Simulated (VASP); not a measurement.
## VASP 6.6.1 run: CuCl

INCAR

```
MAGMOM = 0.5 0.5
EDIFF = 1E-7
ISMEAR = 0
NBANDS = 16
ENCUT = 520
ISYM = 0
LCHARG = .FALSE.
IBRION = -1
METAGGA = R2SCAN
LASPH = .TRUE.
LWAVE = .FALSE.
SIGMA = 0.01
LREAL = .FALSE.
NELM = 92
ALGO = Normal
PREC = Accurate
NSW = 0
ISPIN = 2
ISIF = 2
```

KPOINTS

```
KPOINTS created by Atomic Simulation Environment
0
Gamma
4 4 4
0 0 0
```

POSCAR

```
Cu Cl
 1.0000000000000000
    -0.0000000000000000    2.6787561796253239    2.6787561796253239
     2.6787561796253239   -0.0000000000000000    2.6787561796253239
     2.6787561796253239    2.6787561796253239   -0.0000000000000000
 Cu  Cl
   1   1
Cartesian
 -0.0000000000000000  0.0000000000000000 -0.0000000000000000
  1.3393780898126619  1.3393780898126619  1.3393780898126619
```

The recommended PBE PAW datasets give the neutral cell 18 valence electrons.

Command

```
mpirun -np 1 vasp_std
```

OSZICAR

```
N       E                     dE             d eps       ncg     rms          rms(c)
DAV:   1     0.100636354654E+03    0.10064E+03   -0.83331E+03  2344   0.135E+03
DAV:   2    -0.127824135587E+02   -0.11342E+03   -0.10307E+03  2560   0.267E+02
DAV:   3    -0.214639148774E+02   -0.86815E+01   -0.85687E+01  2984   0.779E+01
DAV:   4    -0.216679949213E+02   -0.20408E+00   -0.20388E+00  2752   0.115E+01
DAV:   5    -0.216757043987E+02   -0.77095E-02   -0.77082E-02  3280   0.249E+00    0.731E+00
DAV:   6    -0.182921173943E+02    0.33836E+01   -0.54599E+00  2352   0.553E+01    0.459E+00
DAV:   7    -0.179585285967E+02    0.33359E+00   -0.96894E-01  2520   0.289E+01    0.231E+00
DAV:   8    -0.179628765259E+02   -0.43479E-02   -0.23341E-01  2992   0.115E+01    0.114E+00
DAV:   9    -0.179556069500E+02    0.72696E-02   -0.36671E-02  2952   0.535E+00    0.298E-01
DAV:  10    -0.179558504924E+02   -0.24354E-03   -0.28364E-03  2856   0.465E-01    0.104E-01
DAV:  11    -0.179558384543E+02    0.12038E-04   -0.48189E-05  3368   0.617E-02    0.991E-02
DAV:  12    -0.179556170724E+02    0.22138E-03   -0.33985E-04  3232   0.207E-01    0.932E-02
DAV:  13    -0.179556275034E+02   -0.10431E-04   -0.98263E-05  3712   0.221E-01    0.599E-02
DAV:  14    -0.179556302929E+02   -0.27895E-05   -0.22393E-05  3248   0.457E-02    0.431E-02
DAV:  15    -0.179556314359E+02   -0.11431E-05   -0.24633E-06  2880   0.163E-02    0.297E-02
DAV:  16    -0.179556298772E+02    0.15587E-05   -0.69682E-06  3056   0.532E-02    0.323E-03
DAV:  17    -0.179556296447E+02    0.23249E-06   -0.74286E-07  3272   0.103E-02    0.239E-03
DAV:  18    -0.179556296948E+02   -0.50034E-07   -0.25476E-08  1352   0.184E-03
   1 F= -.17955630E+02 E0= -.17955630E+02  d E =-.815278E-59  mag=    -0.0000
```

It converged. Results: pressure 0.2 GPa; magnetic moment of the cell 0.00 μB.

These settings aren't sound, so the numbers aren't properties of the crystal.

On sound settings r²SCAN gives a gap of 0.95 eV on its mesh and a pressure of 0.1 GPa for the intended cell.

The run took about 2.3 min on one core of a shared host (Intel Xeon Platinum 8488C) and held 0.2 GiB at most.
